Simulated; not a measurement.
Here is a calculation.

input.yaml

```yaml
crystal:
  lattice:
    - [-1.44812373, 2.50822388, 2.82659404]
    - [2.89624747, 0.0, 2.82659404]
    - [1.44812374, 2.50822388, 0.0]
  atoms:
    - { symbol: Cr, position: [0.0, 0.0, 0.0], spin: 3.0 }
    - { symbol: Cr, position: [0.5, 0.5, 0.5], spin: -3.0 }
    - { symbol: "N", position: [0.0833333333, 0.4166666667, 0.25] }
    - { symbol: "N", position: [0.5833333333, 0.9166666667, 0.75] }
hamiltonian:
  xc: lda
  pseudopotentials: { kind: paw }
magnetization:
  spin_polarized: true
kpoints:
  mp_grid: { grid: [7, 7, 7] }
scf:
  occupations: { method: gaussian, width: 0.05 }
output:
  forces: true
  stress: true
  eigenvalues: true
```

Potentials or basis: built-in PAW.

Command:

```sh
$ dft run input.yaml --threads 2 --pin off --max-ram 5632MiB --backend cpu --events-out ev --progress --plain --runs-dir out
```

Predict the absolute moment.

2.26 μB per cell.

Predict the largest force.

0.090 eV/Å.

Estimate the pressure.

-61.2 GPa.

Forces on the atoms (eV/Å):
```
Cr  -0.078  0.045  0.000
Cr  -0.078  0.045  0.000
N    0.078 -0.045  0.000
N    0.078 -0.045  0.000
```

Caveat: the pressure on the cell as given is tens of GPa; the pressure holds a Pulay correction of +0.6 GPa for the finite cutoff; the PAW data sets come from PBE, with cores solved anew for the run's functional, which leaves a small shift of forces and pressure.

The LDA single point behind this (4 atoms in its input) took 4.7 s of wall time on 2 threads of Intel Xeon Platinum 8488C (Sapphire Rapids), with a peak memory of 0.49 GiB. The host was shared, and the program was a development build.
